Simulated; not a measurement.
An input:

```yaml
crystal:
  lattice:
    - [5.1941540523, 0.0, 0.0]
    - [0.0, 5.1941540523, 0.0]
    - [0.0, 0.0, 5.1941540523]
  atoms:
    - { symbol: Ti, position: [1.0, 0.0, 1.0] }
    - { symbol: Ti, position: [0.5, 0.5, 0.5] }
    - { symbol: Ti, position: [0.25, 0.0, 0.5] }
    - { symbol: Ti, position: [0.75, 1.0, 0.5] }
    - { symbol: Ti, position: [0.5, 0.25, 0.0] }
    - { symbol: Ti, position: [0.5, 0.75, 1.0] }
    - { symbol: Ti, position: [0.0, 0.5, 0.25] }
    - { symbol: Ti, position: [1.0, 0.5, 0.75] }
hamiltonian:
  xc: pbe
  pseudopotentials:
    kind: paw
    paw:
      Ti: "pseudopotentials/Ti.paw"
basis:
  ecutwfc: 420
  fft_grid_basis: typed
kpoints:
  mp_grid: { grid: [7, 7, 7], shift: [0, 0, 0] }
magnetization:
  spin_polarized: false
scf:
  occupations: { method: fermi_dirac, width: 0.1 }
```

Terminal output

```
Engine: dft, x86_64-unknown-linux-gnu
Pseudopotentials: kind: paw
Pseudopotential: Ti, paw, valence charge 12, recommended cutoff 420 eV (normal) 
Functional definition: PBE
  parameter kappa = 0.804
  parameter beta = 0.06672455060314922
  exchange = pbe_x(kappa = kappa, mu = beta*pi^2/3)
  correlation = pbe_c(beta = beta)
Crystal: 8 atoms, lattice volume = 140.134 Å³
Basis set: ecut = 420 eV, 2777 PW (Γ)
Bands: 58, of which v1, the nominal top of the filled ones, is band 48 counted from 1 (47 counted from 0)
Symmetry: 48 space group operations
Space group: Pm-3n (ITA 223), of the structure as read, at distance tolerance 5.2e-5 Å
k-points: 20 of 343
Non-local potential: Ti, projectors of the file, l = 0: 3, l = 1: 2, l = 2: 3, l = 3: 1
PAW form: soft (Blöchl's): semilocal exchange-correlation on the pseudo side does not see the compensation charge
PAW one-centre angular grid: Ti, 590 points (default); XC on 64 Gauss nodes
Initial density: superposition of atomic densities (neutral atoms: chi_scale 0, normalization atom), corrected by the library's trained network
Initial wavefunctions: pseudopotential atomic-orbital guess
Functional: x = pbe(κ = 0.804, μ = 0.2195149727645171), c = pbe(β = 0.06672455060314922)
SCF iter   1: F=—  HF=-19996.186526 eV  |F-HF|=—  |Δ(HF+E_count)|=         —  Δρ=1.53e-2  dr2=6.60e-1  ethr=1.77e-3  ⟨swp⟩=5.7  Hψ=4586  notcnv=0
SCF iter   2: F=—  HF=-19996.153351 eV  |F-HF|=—  |Δ(HF+E_count)|=   3.32e-2  Δρ=4.63e-3  dr2=6.16e-2  ethr=6.88e-4  ⟨swp⟩=2.4  Hψ=1463  notcnv=0
SCF iter   3: F=—  HF=-19996.150190 eV  |F-HF|=—  |Δ(HF+E_count)|=   3.16e-3  Δρ=8.75e-4  dr2=9.42e-4  ethr=6.42e-5  ⟨swp⟩=2.0  Hψ=1368  notcnv=0
SCF iter   4: F=—  HF=-19996.150327 eV  |F-HF|=—  |Δ(HF+E_count)|=   1.37e-4  Δρ=2.70e-4  dr2=5.43e-5  ethr=9.81e-7  ⟨swp⟩=2.0  Hψ=1569  notcnv=0
SCF iter   5: F=—  HF=-19996.150332 eV  |F-HF|=—  |Δ(HF+E_count)|=   5.05e-6  Δρ=5.97e-5  dr2=4.42e-6  ethr=5.66e-8  ⟨swp⟩=2.8  Hψ=1727  notcnv=0
SCF iter   6: F=—  HF=-19996.150333 eV  |F-HF|=—  |Δ(HF+E_count)|=   8.18e-7  Δρ=1.54e-5  dr2=3.51e-7  ethr=4.61e-9  ⟨swp⟩=2.0  Hψ=1406  notcnv=0
SCF iter   7: F=-19996.150333 eV  HF=-19996.150333 eV  |F-HF|=3.17e-9  |Δ(HF+E_count)|=   3.30e-8  Δρ=2.74e-6  dr2=8.82e-9  ethr=1.04e-10  ⟨swp⟩=2.0  Hψ=2237  notcnv=0
SCF 1 converged in 7 iterations: F = -19996.150333 eV  dr2 = 8.82e-9
SCF converged after 7 iterations
Free energy (F): -19996.150333 eV
Harris-Foulkes:  -19996.150333 eV  (|F-HF|=3.17e-9)
Internal energy: -19995.461958 eV  (E = F + TS)
E sigma→0 (E₀):  -19995.806146 eV
Entropy (-TS):   -0.688375 eV (-86.047 meV/atom)
Fermi energy:    12.909334 eV
--- Per-component energies (eV) ---
  E_band       = -1264.788963
  E_kinetic    = 2182.815467
  E_local      = -6592.099237  (includes V_loc(G=0)·N_el)
  E_nonlocal   = 68.294135
  E_hartree    = 2710.782470
  E_xc         = -779.156477
  E_vxc        = -974.756555  (∫ρ·V_xc dr)
  E_paw        = -8382.829477  (= ΣΔE_a)
  E_vpaw       = -1370.607357  (= ΣTr[D̂ρ^β])
  E_aug_tail   = 0.000929  (compensation charges beyond the density's cutoff)
  E_ewald      = -9203.269768
  E_smearing   = -0.688375  (= −TS)
  E_closure    = 0.000000  (closes the sum)
  Σ components = -19996.150333   (vs F -19996.150333, Δ=0.00e0)
```

Timing: the run behind this (8 atoms in its input) needed 7.5 s of wall time on 2 threads (processor not recorded). The program was a development build.
